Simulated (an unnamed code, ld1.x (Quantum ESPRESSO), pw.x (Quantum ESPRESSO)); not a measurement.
**Equation-of-state test of one TM potential (rubidium)**

| Quantity | Value |
| --- | --- |
| Element | Rb (Z = 37) |
| Generator | ld1.x (Quantum ESPRESSO) 7.5 |
| Type | norm-conserving Troullier–Martins (Kleinman–Bylander form) |
| Functional | PBE |
| Relativity | scalar-relativistic |
| Frozen core | [Kr] |
| Valence charge | 1 |
| Reference configuration | 5s1 5p0 |
| Partial waves | 5p (bound, empty): rc 4.10 bohr; 4d channel at 0.15 Ry: rc 3.25 bohr; 5s (bound): rc 3.00 bohr |
| Local potential | the s channel |
| Core correction | none |

Atomic tests: cutoffs needed: 6 Ry and 8 Ry (the cutoffs (Ry, on a coarse ladder) from which the occupation-weighted sum of valence levels, in a spherical-Bessel basis at the reference potential, stays within 10 and 1 mRy of its value at 400 Ry); ghost test: no extra level below or beside the all-electron valence levels (p, d, s, f tested) (spherical-Bessel basis up to 400 Ry, 20 bohr box); largest excitation error: +80 meV (all-electron minus pseudo) for 5s0 5p1, out of 2 test configurations.

Crystal test: bcc Rb in pw.x 7.5, no spin, 8³ k-points, Fermi–Dirac smearing 0.01 Ry, cutoffs 35/140 Ry. The reference is all-electron LAPW (unnamed code) with the same functional, mesh and smearing; V0 and B0 come from Birch–Murnaghan fits to the pressures at five volumes. Errors are pseudo minus all-electron; Δ is the rms difference of the E(V) curves that follow from these fits, minima aligned, over ±6 % about the mean V0. Mesh and smearing are coarse, so the numbers serve the comparison and aren't converged zero-temperature values; the lattice is a test structure that the element need not adopt.

```
V (Å³/atom)  P all-electron (GPa)  P pseudo (GPa)
     87.211                  0.15            0.26
     89.506                  0.07            0.18
     91.801                 -0.00            0.11
     94.096                 -0.07            0.05
     96.391                 -0.12           -0.01
```

All-electron: a0 = 5.681 Å (V0 = 91.67 Å³/atom), B0 = 2.7 GPa.

Pseudopotential: mean pressure error (GPa): +0.11; a0 (Å): 5.771; a0 error (%): +1.58; B0 error (%): -17.4; Δ (meV/atom): 2.3. This is a poor potential for the solid. The logarithmic derivative shows an extra or strongly shifted pseudo pole above the reference energy (s near 1.38 Ry).

Task: At the middle volume, how do free energy and pressure move when the wave cutoff is lowered (ecutrho kept at four times it)?

Result:

```tsv
cutoff (Ry)	shift of F (meV/atom)	shift of P (GPa)
16	+1.5	-0.01
21	+0.9	+0.00
28	+0.1	+0.00
```

The run at the middle volume (29 k-points, 6 iterations) took about 6.6 s on one core of a shared host (Neoverse-V1, 32 threads, 247 GiB, load 17).
